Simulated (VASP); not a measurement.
A run of VASP 6.6.1:

INCAR

```
SYSTEM = Be2C
  PREC = Accurate
  ENCUT = 520
  EDIFF = 1E-6
  ISMEAR = 1
  SIGMA = 0.15
  LREAL = .FALSE.
  LASPH = .TRUE.
  NELM = 100
  ALGO = Fast
  ISIF = 2
  LWAVE = .FALSE.
  LCHARG = .TRUE.
  GGA = PE
  LELF = .TRUE.
  LVHAR = .TRUE.
  NBANDS = 17
```

File KPOINTS:

```
regular mesh
0
G
  5 5 3
  0 0 0
```

File POSCAR:

```
Be2C
1.0
   -2.1400940000     -0.1292830000      2.1005490000
    2.2200810000      0.0419840000      2.1805360000
    0.1712670000      4.4697370000     -0.0872990000
Be C
4 2
Direct
   -0.0234339762      0.4612749697      0.3247169167
    0.4739580516      0.1209760727      0.6756181984
    0.0538007568      0.5346431195      0.7825713384
    0.9314091636      0.9693129874      1.0291463982
    0.4922443956     -0.2315904194      0.1896382101
    0.4954409866      0.6291076039      0.5488590589
```

Potentials or basis: VASP PAW PBE potentials, release 64 (Be, C).

Command:

```console
$ cat potpaw_PBE.64/Be/POTCAR potpaw_PBE.64/C/POTCAR > POTCAR
$ mpirun -np 1 vasp_std > vasp.out
```

Hardware: 1 thread of Intel(R) Xeon(R) 6975P-C (Granite Rapids), with other jobs on the host.

Q: How long does it take, and how much memory?

A: Run time: 13 s on 1 thread of Intel(R) Xeon(R) 6975P-C (Granite Rapids), on a shared host, peak memory 0.14 GiB. Counts: scf iterations 14, k points 38.
